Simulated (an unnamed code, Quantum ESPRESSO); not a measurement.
# Work function of Nb(100), 5 layers, one monolayer of O on bridge sites, part 3 of 6

Aim: the work function of each face of Nb(100), 5 layers, one monolayer of O on bridge sites, and how it moves with functional, pseudopotentials and boundary condition.

Quantum ESPRESSO 7.5; plane-wave DFT, PBE, GBRV ultrasoft pseudopotentials; geometry and cross-check by the unnamed code with PAW datasets.

So far. Step 3 (SCF with pw.x): The run needed 25 iterations to bring the estimated error under 1e-07 Ry; the largest force on any atom, held or free, is 0.79 eV/Å. Step 4 (Potential by pp.x): The vacuum is flat to 1.3 meV/Å, so its level is well defined. Inside the slab the curve depends on the local part of the pseudopotentials; only the vacuum level has a meaning of its own.

## (5) Planar and running averages

average.x takes the planar mean and smooths it over a window of one repeat.

Contents of avg.in:

```
1
pot.dat
1.0
621
3
3.1180481056
```

The run is started by

```
$ OMP_NUM_THREADS=1 average.x < avg.in > avg.out
```

The log of the run:

```text
[banner, memory and clock lines left out]
Program AVERAGE v.7.5 starts

          URL

     Reading header from file  pot.dat
     Reading data from file  pot.dat
     Output written to file avg.dat

[...]
```

This step gave:

```
average.x's running mean inside the slab, on the run's own zero                  : -10.59 eV
mean potential by an exact Fourier window inside the slab, on the run's own zero : -10.59 eV
```

The potential energy (planar mean) oscillates, so the rows of the table below give means over windows of 1.67 Å about each position, cut where the curve ends. Its maxima inside the range that stand out by 2 % of the span (Å: eV): 9.2: -6.59, 10.8: -6.64, 12.4: -7.66, 14.1: -3.79, 24.8: 5.00. Its minima: 8.3: -21.7, 9.9: -21.4, 11.6: -21.5, 13.2: -21.3, 15.1: -22.2.

Electrostatic potential energy of an electron, with the sawtooth; zero at the Fermi level; window 1.6500 Å. Table of potential energy by z; means over each step:

```
z (Å)  planar mean (eV)  running mean (eV)
 0.83              3.76               3.83
 2.50              3.74               3.74
 4.17              3.73               3.72
 5.84              3.37               3.18
 7.51             -6.78              -6.42
 9.18             -14.1              -13.9
10.86             -14.0              -14.0
12.52             -14.8              -14.3
14.20             -10.9              -12.1
15.86             -9.82              -8.80
17.54              4.59               3.92
19.20              4.99               4.99
20.88              4.99               4.99
22.55              4.99               4.99
24.21              4.97               4.91
```

Where the running mean is not flat inside, average.x's window, rounded to the grid, doesn't match the spacings there.

## (6) Density by pp.x

plot_num = 0 writes the valence density.

Contents of rho.in:

```
&inputpp
  prefix = 'scf'
  outdir = './out'
  filplot = 'rho.dat'
  plot_num = 0
/
```

The run is started by

```
$ OMP_NUM_THREADS=1 mpirun -n 4 pp.x -in rho.in > rho.out
```

The log of the run:

```text
[banner, memory and clock lines left out]
Program POST-PROC v.7.5 starts

          URL

     ./out/scf.save/

     IMPORTANT: XC functional enforced from input :
     Exchange-correlation= PBE
                           (   1   4   3   4   0   0   0)
     Any further DFT definition will be discarded
     Please, verify this is what you really want

     Check: negative core charge=   -0.000001

     negative rho (up, down):  5.710E-03 0.000E+00

     Adding external electric field

     Computed dipole along edir(3) :
        Dipole               -0.1425 Ry au,         -0.3622 Debye
        Dipole field         -0.0010 Ry au,

        Potential amp.        0.0884 Ry
        Total length         46.4419 bohr

     Calling punch_plot, plot_num =   0
     Writing data to file  rho.dat
     Message from routine chdens:
     namelist plot not found or invalid, exiting
```

Numbers from this step:

```
electrons by integration : 71.00 e
```

Mean over planes. Valence density, planar mean against z:

```csv
z (Å),"valence density, planar mean (e/Å³)"
3.5,5.5e-5
4.0,1.4e-4
4.5,3.7e-4
5.0,1.0e-3
5.5,0.00270
6.0,0.00727
6.5,0.0194
7.0,0.0541
7.5,0.223
8.0,0.803
8.5,0.873
9.0,0.479
9.5,0.755
10.0,0.905
10.5,0.625
11.0,0.573
11.5,0.905
12.0,0.811
12.5,0.509
13.0,0.887
13.5,0.837
14.0,0.341
14.5,0.517
15.0,0.865
15.5,0.871
16.0,0.734
16.5,0.356
17.0,0.0591
17.5,0.00933
18.0,0.00161
18.5,2.9e-4
19.0,5.3e-5
```

Valence density in the ca plane at fractional y = 0.000, with atoms of Nb and O within 0.2 Å of it. It is the smooth field of the valence electrons, not physical close to the nuclei.

Values in e/Å³, 5 rows by 16 columns, each cell a mean:
```
2.6 2.3 0.3 1.5 3.2 0.4 0.3 3.1 1.8 0.1 0.0 0.0 0.0 0.0 0.0 0.0
0.3 0.4 0.2 0.3 0.4 0.2 0.2 0.5 2.2 0.7 0.0 0.0 0.0 0.0 0.0 0.0
0.1 0.2 0.2 0.2 0.2 0.2 0.2 0.3 4.5 1.7 0.0 0.0 0.0 0.0 0.0 0.0
0.8 0.8 0.2 0.5 1.1 0.3 0.2 1.1 1.3 0.3 0.0 0.0 0.0 0.0 0.0 0.0
3.0 2.7 0.3 2.0 3.5 0.5 0.4 3.4 2.2 0.1 0.0 0.0 0.0 0.0 0.0 0.0
```
Columns run along c (16.0 Å, from fractional 0.30 to 0.92 of the cell), rows up along a (3.3 Å). Atoms in or near the plane, at fractional coordinates: Nb at (0.32, 0.00), Nb at (0.45, 0.00), Nb at (0.59, 0.00), O at (0.63, 0.50).

The density integrates to 71.000 electrons, as the 71 of the input ask.

## (7) Projected density of states

projwfc.x splits the states by atom and orbital; the spilling says how much the atomic basis misses.

Contents of pdos.in:

```
&projwfc
  prefix = 'scf'
  outdir = './out'
  filpdos = 'pdos'
  Emin = -4.633
  Emax = 7.367
  DeltaE = 0.1
  ngauss = 0
  degauss = 0.01
/
```

The run is started by

```
$ OMP_NUM_THREADS=1 mpirun -n 4 projwfc.x -in pdos.in > pdos.out
```

The log of the run:

```text
[banner, memory and clock lines left out]
Program PROJWFC v.7.5 starts

          URL

     ./out/scf.save/

     IMPORTANT: XC functional enforced from input :
     Exchange-correlation= PBE
                           (   1   4   3   4   0   0   0)
     Any further DFT definition will be discarded
     Please, verify this is what you really want

     Check: negative core charge=   -0.000001

     negative rho (up, down):  5.710E-03 0.000E+00

     Adding external electric field

     Computed dipole along edir(3) :
        Dipole               -0.1425 Ry au,         -0.3622 Debye
        Dipole field         -0.0010 Ry au,

        Potential amp.        0.0884 Ry
        Total length         46.4419 bohr

     Gaussian broadening (read from input): ngauss,degauss=   0    0.010000

     Calling projwave ....
     one sub-group per band group will be used

     linear algebra parallelized on   4 procs

  Problem Sizes
  natomwfc =           69
  nx       =           35
  nbnd     =           43
  nkstot   =           34
  npwx     =         2117
  nkb      =          103

     Atomic states used for projection
     (read from pseudopotential files):

     state #   1: atom   1 (Nb ), wfc  1 (l=0 m= 1)
     state #   2: atom   1 (Nb ), wfc  2 (l=1 m= 1)
     state #   3: atom   1 (Nb ), wfc  2 (l=1 m= 2)
     state #   4: atom   1 (Nb ), wfc  2 (l=1 m= 3)
     state #   5: atom   1 (Nb ), wfc  3 (l=2 m= 1)
     state #   6: atom   1 (Nb ), wfc  3 (l=2 m= 2)
     state #   7: atom   1 (Nb ), wfc  3 (l=2 m= 3)
     state #   8: atom   1 (Nb ), wfc  3 (l=2 m= 4)
     state #   9: atom   1 (Nb ), wfc  3 (l=2 m= 5)
     state #  10: atom   1 (Nb ), wfc  4 (l=0 m= 1)
     state #  11: atom   1 (Nb ), wfc  5 (l=1 m= 1)
     state #  12: atom   1 (Nb ), wfc  5 (l=1 m= 2)
     state #  13: atom   1 (Nb ), wfc  5 (l=1 m= 3)
     state #  14: atom   2 (Nb ), wfc  1 (l=0 m= 1)
     state #  15: atom   2 (Nb ), wfc  2 (l=1 m= 1)
     state #  16: atom   2 (Nb ), wfc  2 (l=1 m= 2)
     state #  17: atom   2 (Nb ), wfc  2 (l=1 m= 3)
     state #  18: atom   2 (Nb ), wfc  3 (l=2 m= 1)
     state #  19: atom   2 (Nb ), wfc  3 (l=2 m= 2)
     state #  20: atom   2 (Nb ), wfc  3 (l=2 m= 3)
     state #  21: atom   2 (Nb ), wfc  3 (l=2 m= 4)
     state #  22: atom   2 (Nb ), wfc  3 (l=2 m= 5)
     state #  23: atom   2 (Nb ), wfc  4 (l=0 m= 1)
     state #  24: atom   2 (Nb ), wfc  5 (l=1 m= 1)
     state #  25: atom   2 (Nb ), wfc  5 (l=1 m= 2)
     state #  26: atom   2 (Nb ), wfc  5 (l=1 m= 3)
     state #  27: atom   3 (Nb ), wfc  1 (l=0 m= 1)
     state #  28: atom   3 (Nb ), wfc  2 (l=1 m= 1)
     state #  29: atom   3 (Nb ), wfc  2 (l=1 m= 2)
     state #  30: atom   3 (Nb ), wfc  2 (l=1 m= 3)
     state #  31: atom   3 (Nb ), wfc  3 (l=2 m= 1)
     state #  32: atom   3 (Nb ), wfc  3 (l=2 m= 2)
     state #  33: atom   3 (Nb ), wfc  3 (l=2 m= 3)
     state #  34: atom   3 (Nb ), wfc  3 (l=2 m= 4)
     state #  35: atom   3 (Nb ), wfc  3 (l=2 m= 5)
     state #  36: atom   3 (Nb ), wfc  4 (l=0 m= 1)
     state #  37: atom   3 (Nb ), wfc  5 (l=1 m= 1)
     state #  38: atom   3 (Nb ), wfc  5 (l=1 m= 2)
     state #  39: atom   3 (Nb ), wfc  5 (l=1 m= 3)
     state #  40: atom   4 (Nb ), wfc  1 (l=0 m= 1)
     state #  41: atom   4 (Nb ), wfc  2 (l=1 m= 1)
     state #  42: atom   4 (Nb ), wfc  2 (l=1 m= 2)
     state #  43: atom   4 (Nb ), wfc  2 (l=1 m= 3)
     state #  44: atom   4 (Nb ), wfc  3 (l=2 m= 1)
     state #  45: atom   4 (Nb ), wfc  3 (l=2 m= 2)
     state #  46: atom   4 (Nb ), wfc  3 (l=2 m= 3)
     state #  47: atom   4 (Nb ), wfc  3 (l=2 m= 4)
     state #  48: atom   4 (Nb ), wfc  3 (l=2 m= 5)
     state #  49: atom   4 (Nb ), wfc  4 (l=0 m= 1)
     state #  50: atom   4 (Nb ), wfc  5 (l=1 m= 1)
     state #  51: atom   4 (Nb ), wfc  5 (l=1 m= 2)
     state #  52: atom   4 (Nb ), wfc  5 (l=1 m= 3)
     state #  53: atom   5 (Nb ), wfc  1 (l=0 m= 1)
     state #  54: atom   5 (Nb ), wfc  2 (l=1 m= 1)
     state #  55: atom   5 (Nb ), wfc  2 (l=1 m= 2)
     state #  56: atom   5 (Nb ), wfc  2 (l=1 m= 3)
     state #  57: atom   5 (Nb ), wfc  3 (l=2 m= 1)
     state #  58: atom   5 (Nb ), wfc  3 (l=2 m= 2)
     state #  59: atom   5 (Nb ), wfc  3 (l=2 m= 3)
     state #  60: atom   5 (Nb ), wfc  3 (l=2 m= 4)
     state #  61: atom   5 (Nb ), wfc  3 (l=2 m= 5)
     state #  62: atom   5 (Nb ), wfc  4 (l=0 m= 1)
     state #  63: atom   5 (Nb ), wfc  5 (l=1 m= 1)
     state #  64: atom   5 (Nb ), wfc  5 (l=1 m= 2)
     state #  65: atom   5 (Nb ), wfc  5 (l=1 m= 3)
     state #  66: atom   6 (O  ), wfc  1 (l=0 m= 1)
     state #  67: atom   6 (O  ), wfc  2 (l=1 m= 1)
     state #  68: atom   6 (O  ), wfc  2 (l=1 m= 2)
     state #  69: atom   6 (O  ), wfc  2 (l=1 m= 3)

[... projections of each state ...]
Lowdin Charges:

     Atom #   1: total charge =  12.8999, s =  2.2917,
     Atom #   1: total charge =  12.8999, p =  6.6096, pz=  2.1378, px=  2.2348, py=  2.2370,
     Atom #   1: total charge =  12.8999, d =  3.9986, dz2=  0.8293, dxz=  0.7702, dyz=  0.7850, dx2-y2=  0.7861, dxy=  0.8281,
     Atom #   2: total charge =  13.0677, s =  2.1985,
     Atom #   2: total charge =  13.0677, p =  6.7923, pz=  2.2760, px=  2.2596, py=  2.2567,
     Atom #   2: total charge =  13.0677, d =  4.0769, dz2=  0.7280, dxz=  0.8964, dyz=  0.8953, dx2-y2=  0.6908, dxy=  0.8665,
     Atom #   3: total charge =  13.0205, s =  2.1786,
     Atom #   3: total charge =  13.0205, p =  6.7117, pz=  2.2510, px=  2.2311, py=  2.2296,
     Atom #   3: total charge =  13.0205, d =  4.1302, dz2=  0.6535, dxz=  0.9258, dyz=  0.9274, dx2-y2=  0.7390, dxy=  0.8846,
     Atom #   4: total charge =  13.0886, s =  2.2077,
     Atom #   4: total charge =  13.0886, p =  6.7661, pz=  2.2347, px=  2.2639, py=  2.2675,
     Atom #   4: total charge =  13.0886, d =  4.1148, dz2=  0.7288, dxz=  0.8554, dyz=  0.9467, dx2-y2=  0.7724, dxy=  0.8115,
     Atom #   5: total charge =  12.5471, s =  2.2305,
     Atom #   5: total charge =  12.5471, p =  6.6598, pz=  2.1952, px=  2.2389, py=  2.2258,
     Atom #   5: total charge =  12.5471, d =  3.6568, dz2=  0.7062, dxz=  0.7804, dyz=  0.8172, dx2-y2=  0.7398, dxy=  0.6132,
     Atom #   6: total charge =   6.2999, s =  1.6560,
     Atom #   6: total charge =   6.2999, p =  4.6438, pz=  1.5845, px=  1.5487, py=  1.5106,
     Atom #   6: total charge =   6.2999, d =  0.0000, dz2=  0.0000, dxz=  0.0000, dyz=  0.0000, dx2-y2=  0.0000, dxy=  0.0000,
     Spilling Parameter:   0.0011
```

Read from the output:

| Quantity | Value |
| --- | --- |
| spilling of the projection | 0.0011 |

Projected DOS an atom over height of the atomic layer and energy from the Fermi level. Columns are the atomic layers from the bottom up.

Values in states/eV, 22 rows by 6 columns, each cell a mean:
```
1.63 0.50 0.44 0.45 0.85 0.14
2.09 0.69 0.66 0.95 1.13 0.26
3.14 1.02 0.91 1.68 1.72 0.24
1.73 0.94 1.03 1.78 1.39 0.19
1.65 1.08 1.37 1.22 0.78 0.10
1.59 1.41 1.58 1.52 0.79 0.08
1.53 1.68 1.44 1.47 0.69 0.06
1.33 1.43 1.06 1.29 0.61 0.06
1.21 1.59 1.39 1.35 0.77 0.08
1.09 1.30 1.14 0.99 0.59 0.06
0.75 1.41 1.61 1.10 0.43 0.09
0.31 0.54 0.60 0.44 0.21 0.46
0.16 0.22 0.22 0.21 0.33 1.56
0.06 0.10 0.11 0.10 0.33 1.04
0.06 0.10 0.10 0.11 0.53 1.50
0.05 0.07 0.08 0.11 0.78 1.99
0.00 0.01 0.02 0.09 0.97 2.14
0.00 0.00 0.02 0.09 0.79 1.51
0.00 0.00 0.00 0.00 0.01 0.01
0.00 0.00 0.00 0.00 0.00 0.00
0.00 0.00 0.00 0.00 0.00 0.00
0.00 0.00 0.00 0.00 0.00 0.00
```
Columns: height of the atomic layer (Å) from 8.3 to 16.1 (not evenly spaced); rows upwards: energy from the Fermi level (eV) from -8.00 to 1.20.

The atomic orbitals miss 0.1 % of the occupied states; for empty states the projections can miss much more.

(Part 3 of 6 ends here.)

[Logs are printed without paths, hosts, clocks, repeated set-up lines and the standing remarks that a program may print on its own settings, such as how far it seeks lower states.]

[Hosts, paths, dates, database ids (printed as entryN), source tags and the programs' standing remarks are cut or masked in the printed files.]

[Maps of the electrostatic potential energy from the unnamed code leave out the sawtooth potential of an applied field or a dipole correction, so their vacuum need not be flat; planar profiles and work functions include it.]
